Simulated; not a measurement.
# LiPd: the cost of one run

Computed with an electronic-structure code (DFT PBEsol, with the methods named in each step, unless a step's input says otherwise).

## (1) The system as given

The structure is hexagonal, space group P-6m2 (No. 187). Conventional cell: a = 2.751 Å, b = 2.751 Å, c = 4.181 Å, α = 90.00°, β = 90.00°, γ = 120.00°. Around Li (site symmetry -6m2) lie 6 Pd at 2.63 Å and 6 Li at 2.75 Å. Pd (site symmetry -6m2) has 6 Li at 2.63 Å and 6 Pd at 2.75 Å as nearest neighbours.

Structure file:

```
CELL_PARAMETERS angstrom
2.75073 0.00000 0.00000
-1.37537 2.38220 0.00000
0.00000 0.00000 4.18051
ATOMIC_POSITIONS crystal
Li 0.00000 0.00000 0.00000
Pd 0.33333 0.66667 0.50000
```

Whether this phase is the stable one at these pressures isn't tested.

Atoms are numbered in the order of the input: Li1, Pd2.

## (2) The reference volume, LAPW

File input.yaml:

```yaml
crystal:
  lattice:
    - [2.750732427, 0.0, 0.0]
    - [-1.3753662135, 2.3822041608, 0.0]
    - [0.0, 0.0, 4.1805067842]
  atoms:
    - { symbol: Li, position: [0.0, 0.0, 0.0] }
    - { symbol: Pd, position: [0.3333333333, 0.6666666667, 0.5] }
kpoints:
  mp_grid: { grid: [15, 15, 9] }
  band_path:
    path:
      - [0.0, 0.0, 0.0]
      - [0.5, 0.0, 0.0]
      - [0.3333333333, 0.3333333333, 0.0]
      - [0.0, 0.0, 0.0]
      - [0.0, 0.0, 0.5]
      - [0.5, 0.0, 0.5]
      - [0.3333333333, 0.3333333333, 0.5]
      - [0.0, 0.0, 0.5]
      - [0.5, 0.0, 0.5]
    npoints: 14
scf:
  occupations: { method: fermi_dirac, width: 0.05 }
hamiltonian:
  xc: pbesol
  pseudopotentials: { kind: all_electron, lapw: { basis_error: 0.001 } }
output:
  forces: true
  stress: true
  eigenvalues: true
  populations: true
```

On the command line:

```console
dft run input.yaml --threads 1 --pin off --max-ram 2048MiB --backend cpu --events-out ev --progress --plain --runs-dir out
```

**Question.** How long does this run take on 1 thread of Arm Neoverse V1, shared host, and how much memory does it need?

About 43 s, with a peak of 0.4 GiB.
